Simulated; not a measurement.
Level of theory: DFT PBE, scalar-relativistic, plane waves, PAW. Settings: cutoff 420 eV, Γ-centred meshes spaced at most about 0.3 Å⁻¹, and about 0.25 Å⁻¹ or finer for metals (2π included), Gaussian smearing. No spin polarisation.

All energies are static (0 K, no zero-point motion).

Question: Which of these relaxed structures of Ti2SiTe2 is the lowest in energy?
A.

```
Ti Si Te
1.0
     3.68985    0.00000    0.00000
    -1.84492    3.19550    0.00000
     0.00000    0.00000   10.56710
Ti Si Te
2 1 2
Cartesian
  0.0000 2.1303 9.0227
  0.0000 2.1303 1.5444
  0.0000 0.0000 0.0000
  1.8449 1.0652 7.2866
  1.8449 1.0652 3.2805
```

B.

```
Ti Si Te
1.0
     3.65701    0.00000    0.00000
    -1.82851    3.16707    0.00000
     0.00000    0.00000   10.21864
Ti Si Te
2 1 2
Direct
  0.33333 0.66667 0.14213
  0.66667 0.33333 0.85787
  0.00000 0.00000 0.00000
  0.66667 0.33333 0.31767
  0.33333 0.66667 0.68233
```

Answer: B. The other, A, lies 51 meV/atom higher. Forms: B P-3m1; A P-6m2. Counting Si or Te atoms around Ti (for each partner element, those within 1.25 times its shortest distance or 1.15 times the sum of covalent radii, where it is the nearest in units of that sum or under 1.3): B has Ti 6; A has Ti 6. Both come from invented guesses.

Weakly bound directions are ill-defined at this level, which has no dispersion term (P-3m1, P-6m2), and this can change margins and order among such cells. These runs have no spin–orbit coupling, which can matter for Te. Cells relaxed within their symmetry can be saddle points. Some types were kept out of the candidates beforehand, so the set may lack a known form.
